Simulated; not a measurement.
# Quasiparticle gap of InGaP2 (quasi-random alloy, started on the GaP lattice) (Cm), part 2 of 3

Wanted: the gap of InGaP2 (quasi-random alloy, started on the GaP lattice) (Cm) with a many-body correction, and the time that it takes.

LDA, then G0W0 on it, plane waves, PAW. Known limits of the many-body steps: finite bands, screening cutoff and k mesh; no spin-orbit coupling in G0W0; d shells not analysed; screening cutoff under 40 eV in some runs.

So far. Step 2 (The LDA band structure): Over mesh and path the gap is 1.039 eV, in a supercell, where edges may be folded.

### 3. The quasiparticle correction

G0W0 replaces the xc potential by a self-energy built once from the orbitals of the start. Levels are corrected in the window of bands that the input names, at points of the mesh.

This step: G0W0 on LDA, plane waves, PAW.

Contents of input.yaml:

```yaml
crystal:
  lattice:
    - [-5.6130549752, 5.5981822514, -5.6056182836]
    - [5.6204910074, 5.6047403654, 5.6047403654]
    - [5.605618943, -5.5973043332, -5.5973043332]
  atoms:
    - { symbol: Ga, position: [-0.0054710666, 0.0050227877, 8.50269e-05] }
    - { symbol: In, position: [0.2458043675, 0.4952552185, 0.2501953348] }
    - { symbol: Ga, position: [0.5092778129, 0.0043551591, 0.5033087582] }
    - { symbol: In, position: [0.75, 0.4966655556, 0.7459169999] }
    - { symbol: Ga, position: [0.75, 0.2420180481, -0.0008851721] }
    - { symbol: In, position: [0.0006639324, 0.7506134786, 0.2506265471] }
    - { symbol: In, position: [0.2471090947, 0.2511115856, 0.4965537727] }
    - { symbol: Ga, position: [0.5054710666, 0.7604938542, 0.7555560934] }
    - { symbol: In, position: [0.4993360676, 0.4999495462, -3.73853e-05] }
    - { symbol: Ga, position: [0.75, 0.008398524, 0.2486233767] }
    - { symbol: Ga, position: [-0.0029545355, 0.4915567649, 0.4965528288] }
    - { symbol: In, position: [0.2541956325, -0.000549149, 0.7543909672] }
    - { symbol: In, position: [0.2528909053, 0.7540024909, -0.000555322] }
    - { symbol: Ga, position: [0.5029545355, 0.2445113004, 0.2495073643] }
    - { symbol: In, position: [0.75, 0.75398478, 0.5036522801] }
    - { symbol: Ga, position: [-0.0092778129, 0.2450773462, 0.7440309453] }
    - { symbol: P, position: [-0.0135417499, 0.2398138465, -0.0137373304] }
    - { symbol: P, position: [0.267091908, 0.763310225, 0.2642839554] }
    - { symbol: P, position: [0.4978851478, 0.2363452156, 0.4870373358] }
    - { symbol: P, position: [0.75, 0.7608414975, 0.7633076063] }
    - { symbol: P, position: [0.75, 0.4816554363, -0.0023003626] }
    - { symbol: P, position: [-0.0152269076, 0.0009812383, 0.2374682674] }
    - { symbol: P, position: [0.254044227, 0.517224154, 0.5175332384] }
    - { symbol: P, position: [0.5135417499, 0.0033555964, 0.7498044195] }
    - { symbol: P, position: [0.5152269076, 0.7662081459, 0.0026951749] }
    - { symbol: P, position: [0.75, 0.2494365846, 0.2467203998] }
    - { symbol: P, position: [-0.0001721603, 0.7352307995, 0.5030468265] }
    - { symbol: P, position: [0.232908092, 0.246218317, 0.7471920473] }
    - { symbol: P, position: [0.245955773, 0.0131799271, 0.0134890115] }
    - { symbol: P, position: [0.5001721603, 0.4854029597, 0.2532189867] }
    - { symbol: P, position: [0.75, 0.0098686977, 0.4935658198] }
    - { symbol: P, position: [0.0021148522, 0.4884600678, 0.739152188] }
kpoints:
  mp_grid: { grid: [2, 2, 2] }
hamiltonian:
  xc: lda
scf:
  occupations: { method: fixed }
gw:
  n_empty_bands: 1253
  ecut_chi: 85.0
  qp_bands: [v4, c4]
  qp_kpoints: band_edges
  screening: { model: contour_deformation }
```

Run with:

```sh
dft run input.yaml --threads 3 --pin off --max-ram 92160MiB --backend cuda --events-out ev --progress --plain --runs-dir out --devices 1 --max-vram 13GiB  # rebuilt from the run's record
```

Numbers of over 12 decimals in the logs are rounded to 6 here.

What it wrote:

```text
GPUs: using 1 of 1 available (devices: 1).
[...]
GPU FFT provider: cuFFT
GPU libraries: cuBLAS 13.8.2, cuFFT 12.4.0, cuSOLVER 12.3.4
Crystal: 32 atoms, lattice volume = 704.469 Å³
Basis set: ecut = 420 eV, 13811 PW (Γ)
Bands: 176, of which v1, the nominal top of the filled ones, is band 144 counted from 1 (143 counted from 0)
Symmetry: 2 space group operations
[...]
k-points: 6 of 8
[...]
GPU buffer pool allocated for 373248 grid points (all kernels)
[...]
SCF iter   1: F=—  HF=-84938.030962 eV  |F-HF|=—  |Δ(HF+E_count)|=         —  Δρ=7.52e-3  dr2=3.70e-1  ethr=1.77e-3  ⟨swp⟩=6.0  Hψ=3813  notcnv=0  defer=173
[...]
SCF iter   8: F=-84937.890008 eV  HF=-84937.890008 eV  |F-HF|=5.33e-8  |Δ(HF+E_count)|=   3.91e-8  Δρ=2.27e-6  dr2=4.16e-8  ethr=3.47e-11  ⟨swp⟩=13.7  Hψ=5834  notcnv=0
SCF 1 converged in 8 iterations: F = -84937.890008 eV  dr2 = 4.16e-8
[...]
NSCF: frozen V_eff on 6 k-points
the band table was solved once the SCF had ended and its energy, with any forces and stress, was formed, with the checks that follow a solve (3955 applications of the Hamiltonian). They found nothing against the state; the energy, forces and stress were not computed again (output.eigenvalues in the input reference)
[...]
G₀W₀ screening: q 1/6
[... further progress lines ...]
[...]
SCF converged after 8 iterations
Free energy (F): -84937.890008 eV
[...]
Internal energy: -84937.890008 eV  (E = F + TS)
E sigma→0 (E₀):  -84937.890008 eV
Fermi energy:    7.210271 eV
[...]
--- Band table (eV; the first three rows and the last of 6) ---
  k-point 0: bands = [... 140 lower, 6.3115, 7.1449, 7.2065, 7.2103, 8.2478, 8.6331, 8.6517, 8.6774, ... 28 higher]
  k-point 1: bands = [... 140 lower, 6.0480, 6.1081, 6.8997, 6.9123, 9.2318, 9.2380, 9.4700, 9.4898, ... 28 higher]
  k-point 2: bands = [... 140 lower, 6.0321, 6.0443, 6.8127, 7.0352, 9.0365, 9.4237, 9.5621, 9.6036, ... 28 higher]
  k-point 5: bands = [... 140 lower, 6.1590, 6.1963, 6.3074, 6.3506, 8.4085, 8.4783, 8.6673, 8.7196, ... 28 higher]
--- G₀W₀: contour deformation, 7 samples at zero and on the imaginary axis and 1 off it, 8 q-points, 1253 empty bands' worth ---
  eigenvalues of the whole cell's RPA ε∞ on this k-mesh (on a slab, of 1 + 4πα/V) = 15.1299, 15.8124, 15.8323; static W/v taken at q = 0 is 0.064151
  gw.qp_kpoints: band_edges: 6 of 6 stored k-points solved, in 1 pass; an edge of the gap read off the rows below is read off those points alone
    ik  band        ε_KS         Σx   Σc(E_QP)       V_xc       Z   E_QP_lin       E_QP  E_QP is
     0   141      6.3115   -16.3272     1.5729   -14.5597  0.7449     6.1159     6.1169  root
     0   142      7.1449   -16.8553     1.2608   -15.4392  0.7497     6.9890     6.9895  root
     0   143      7.2065   -17.0198     1.2931   -15.5717  0.7494     7.0509     7.0515  root
     0   144      7.2103   -16.9910     1.2911   -15.5455  0.7493     7.0552     7.0558  root
     0   145      8.2478   -10.4798    -3.8828   -15.0206  0.7652     8.9229     8.9058  root
     0   146      8.6331    -7.0373    -3.7184   -11.0436  0.7770     8.9234     8.9210  root
     0   147      8.6517    -7.0178    -3.7250   -11.0299  0.7770     8.9413     8.9389  root
     0   148      8.6774    -7.2214    -3.6905   -11.2024  0.7761     8.9702     8.9678  root
     1   141      6.0480   -16.1215     1.6382   -14.2774  0.7431     5.8409     5.8421  root
     1   142      6.1081   -16.0722     1.5932   -14.2786  0.7441     5.9066     5.9077  root
     1   143      6.8997   -16.8401     1.3711   -15.3034  0.7483     6.7334     6.7340  root
     1   144      6.9123   -16.8499     1.3676   -15.3175  0.7485     6.7467     6.7474  root
     1   145      9.2318    -7.5680    -3.8993   -11.8511  0.7711     9.6202     9.6155  root
     1   146      9.2380    -7.5721    -3.8979   -11.8565  0.7711     9.6293     9.6245  root
     1   147      9.4700    -9.0307    -3.9330   -13.4721  0.7612     9.9876     9.9785  root
     1   148      9.4898    -9.1366    -3.9302   -13.5824  0.7611    10.0149    10.0054  root
     2   141      6.0321   -15.9462     1.5515   -14.1988  0.7444     5.8352     5.8363  root
     2   142      6.0443   -15.9811     1.5875   -14.1929  0.7438     5.8424     5.8436  root
     2   143      6.8127   -16.8479     1.3992   -15.2743  0.7482     6.6375     6.6383  root
     2   144      7.0352   -16.8371     1.3425   -15.3392  0.7484     6.8791     6.8797  root
     2   145      9.0365    -7.5485    -3.8809   -11.8168  0.7703     9.4286     9.4239  root
     2   146      9.4237    -8.2079    -3.9764   -12.6482  0.7663     9.8948     9.8874  root
     2   147      9.5621    -8.9396    -3.9614   -13.4021  0.7622    10.0721    10.0632  root
     2   148      9.6036    -9.0996    -3.9706   -13.5826  0.7618    10.1253    10.1160  root
     3   141      6.0172   -15.9822     1.5636   -14.2196  0.7443     5.8171     5.8183  root
     3   142      6.1891   -16.1757     1.6396   -14.3316  0.7431     5.9835     5.9847  root
     3   143      6.8762   -16.8386     1.3862   -15.2824  0.7482     6.7054     6.7061  root
     3   144      6.9907   -16.8519     1.3544   -15.3387  0.7484     6.8313     6.8319  root
     3   145      8.9806    -7.8498    -3.8828   -12.1576  0.7676     9.4115     9.4056  root
     3   146      9.3703    -7.8801    -3.8959   -12.1935  0.7694     9.7934     9.7877  root
     3   147      9.4651    -8.8422    -3.9432   -13.2722  0.7634     9.9600     9.9518  root
     3   148      9.4817    -9.1809    -3.9244   -13.6272  0.7609    10.0134    10.0037  root
     4   141      6.0326   -16.1831     1.6681   -14.3045  0.7428     5.8209     5.8222  root
     4   142      6.1014   -16.0726     1.5995   -14.2707  0.7439     5.8979     5.8991  root
     4   143      6.8301   -16.8582     1.3946   -15.2913  0.7483     6.6570     6.6578  root
     4   144      7.0299   -16.8341     1.3519   -15.3249  0.7482     6.8719     6.8726  root
     4   145      9.0796    -7.6463    -3.8786   -11.9205  0.7701     9.4803     9.4753  root
     4   146      9.2814    -7.9271    -3.9319   -12.2890  0.7682     9.7174     9.7113  root
     4   147      9.3021    -9.1102    -3.8774   -13.5032  0.7602     9.8271     9.8177  root
     4   148      9.6097    -9.1622    -3.9886   -13.6770  0.7617    10.1459    10.1359  root
     5   141      6.1590   -16.3712     1.6367   -14.5281  0.7438     5.9514     5.9526  root
     5   142      6.1963   -16.3800     1.6357   -14.5444  0.7438     5.9953     5.9964  root
     5   143      6.3074   -16.4311     1.6080   -14.6266  0.7443     6.1099     6.1109  root
     5   144      6.3506   -16.4028     1.6043   -14.6032  0.7442     6.1543     6.1554  root
     5   145      8.4085    -9.1412    -3.7639   -13.4507  0.7684     8.9644     8.9540  root
     5   146      8.4783    -9.2435    -3.7841   -13.5818  0.7688     9.0433     9.0325  root
     5   147      8.6673    -9.1320    -3.8494   -13.5194  0.7692     9.2154     9.2054  root
     5   148      8.7196    -9.2398    -3.8727   -13.6592  0.7691     9.2768     9.2663  root
```

Wall time 82 s (1 × NVIDIA H100 80GB HBM3 (shared by 6 runs) with 3 threads of AMD EPYC 7R13 (Zen 3), shared host); peak memory 5.2 GiB.

Numbers from this step:

```
bands summed                                    : 1397
RPA ε∞ on this mesh (eigenvalues)               : 15.13, 15.81, 15.83
plane waves in the screening matrix             : 1253
q-points in the mesh                            : 8
G0W0 gap over the corrected points              : 1.850 eV
k of the valence top                            : 0, 0, 0
k of the conduction bottom                      : 0, 0, 0
starting gap on the mesh                        : 1.038 eV
Z at the valence top                            : 0.7493
Z at the conduction bottom                      : 0.7652
least direct G0W0 gap over the corrected points : 1.850 eV
```

Over all 6 irreducible mesh points the G0W0 gap is 1.850 eV, in a supercell, where edges may be folded. The LDA gap of this run on the mesh is 1.038 eV. The two states that bound the G0W0 gap lie that far apart at the start, so the correction of the gap is 1.850 − 1.038 = +0.812 eV. The start of this run differs from the step before in mesh (4×4×4 and 2×2×2).

Labels follow the order of the start: v1 is the top filled band, c1 the lowest empty one; levels that stay degenerate share a row, the window can cut a multiplet, doubted levels are not marked in this list, bands outside the window were not corrected, and the list may be a part of the corrected levels. Levels before and after the correction, in eV, zero at the valence-band top of each column:

```
           conduction bottom  valence top
Kohn-Sham               1.04         0.00
     G0W0               1.85         0.00
```

|  | level | occupation | energy (eV) |
| --- | --- | --- | --- |
| Kohn-Sham | Γ v4 | 2 | -0.899 |
| Kohn-Sham | Γ v3 | 2 | -0.065 |
| Kohn-Sham | Γ v2 | 2 | -0.004 |
| Kohn-Sham | Γ v1 | 2 | 0.000 |
| Kohn-Sham | Γ c1 | 0 | 1.038 |
| Kohn-Sham | Γ c2 | 0 | 1.423 |
| Kohn-Sham | Γ c3 | 0 | 1.441 |
| Kohn-Sham | Γ c4 | 0 | 1.467 |
| G0W0 | Γ v4 | 2 | -0.939 |
| G0W0 | Γ v3 | 2 | -0.066 |
| G0W0 | Γ v2 | 2 | -0.004 |
| G0W0 | Γ v1 | 2 | 0.000 |
| G0W0 | Γ c1 | 0 | 1.850 |
| G0W0 | Γ c2 | 0 | 1.865 |
| G0W0 | Γ c3 | 0 | 1.883 |
| G0W0 | Γ c4 | 0 | 1.912 |

The parts of the quasiparticle energy for the two states that bound the G0W0 gap, in eV on the run's own scale (QP = start + Σx + Σc − Vxc, with Σc at the quasiparticle energy):

| edge | k | band | start | Σx | Σc | Vxc | Z | QP |
| --- | --- | --- | --- | --- | --- | --- | --- | --- |
| valence top | Γ | 144 | 7.210 | −16.991 | 1.291 | −15.546 | 0.749 | 7.056 |
| conduction bottom | Γ | 145 | 8.248 | −10.480 | −3.883 | −15.021 | 0.765 | 8.906 |

(Part 2 of 3 ends here.)

[Paths, hosts, dates, memory and timing lines, banners, echoed tables and standing remarks are left out of the program output.]

[Logs are printed without paths, hosts, clocks, repeated set-up lines and the standing remarks that a program may print on its own settings, such as how far it seeks lower states.]

[Runs of the session that timed out or met a known fault of the program may be left out.]

[Cells called generated may have been cut or substituted from an entry of the Crystallography Open Database or the Materials Project.]

[Hosts, paths, dates, database ids (printed as entryN), source tags and the programs' standing remarks are cut or masked in the printed files.]

[Where an RPA ε∞ is given, it is that of the G0W0 mesh and is not shown converged in it. Names of k-points follow the symmetry that the program found, which can be lower than the space group named. Band edges on a path are those of the sampled points; other points can move an edge, and change direct to indirect where valleys lie close.]

[Hybrid gaps are those of their k-mesh and are not shown converged in it.]
